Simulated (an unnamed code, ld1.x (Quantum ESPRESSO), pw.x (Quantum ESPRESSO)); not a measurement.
**Equation-of-state test of one TM potential (Cs (Z = 55))**

- Element: caesium
- Generator: ld1.x (Quantum ESPRESSO) 7.5
- Type: norm-conserving Troullier–Martins (Kleinman–Bylander form)
- Functional: PBE
- Relativity: scalar-relativistic
- Frozen core: [Xe]
- Valence charge: 1
- Reference configuration: 5d0 6s1 6p0
- Partial waves: 6p (bound, empty): rc 4.20 bohr; 5d (bound, empty): rc 4.10 bohr; 6s (bound): rc 3.10 bohr
- Local potential: the s channel
- Core correction: Bessel-smoothed model core, default radius (core density twice the valence density)

Crystal test: fcc Cs in pw.x 7.5, no spin, 8³ k-points, Fermi–Dirac smearing 0.01 Ry, cutoffs 50/200 Ry. The reference is all-electron LAPW (unnamed code) with the same functional, mesh and smearing; V0 and B0 come from Birch–Murnaghan fits to the pressures at five volumes. Errors are pseudo minus all-electron; Δ is the rms difference of the E(V) curves that follow from these fits, minima aligned, over ±6 % about the mean V0. Mesh and smearing are coarse, so the numbers serve the comparison and aren't converged zero-temperature values; the lattice is a test structure that the element need not adopt.

All-electron: a0 = 7.776 Å (V0 = 117.54 Å³/atom), B0 = 1.9 GPa.

Q: How far does the potential miss the all-electron equation of state?

A: mean pressure error (GPa): -0.05. The pressure does not cross zero within the volumes sampled, so no fit is given. This is a poor potential for the solid. The pseudo pressure rises with volume over the whole range, a mechanical instability. Note: ghost state, extra bound levels that the all-electron valence spectrum of the same l lacks: p at -114.7 eV. A true bound ghost makes a file unfit for plane-wave use. The logarithmic derivative shows an extra or strongly shifted pseudo pole above the reference energy (s near 0.20 Ry).

| V (Å³/atom) | P all-electron (GPa) | P pseudo (GPa) |
| --- | --- | --- |
| 111.667 | 0.11 | -0.05 |
| 114.605 | 0.05 | -0.05 |
| 117.544 | -0.00 | -0.04 |
| 120.483 | -0.04 | -0.04 |
| 123.421 | -0.08 | -0.03 |

Q: At the middle volume, how do free energy and pressure move when the wave cutoff is lowered (ecutrho kept at four times it)?

A:

| cutoff (Ry) | shift of F (meV/atom) | shift of P (GPa) |
| --- | --- | --- |
| 22 | +713.7 | -1.89 |
| 30 | +119.2 | -0.13 |
| 40 | +50.1 | -0.42 |

The run at the middle volume (29 k-points, 6 iterations) took about 12 s on one core of a shared host (Neoverse-V1, 32 threads, 247 GiB, load 13).
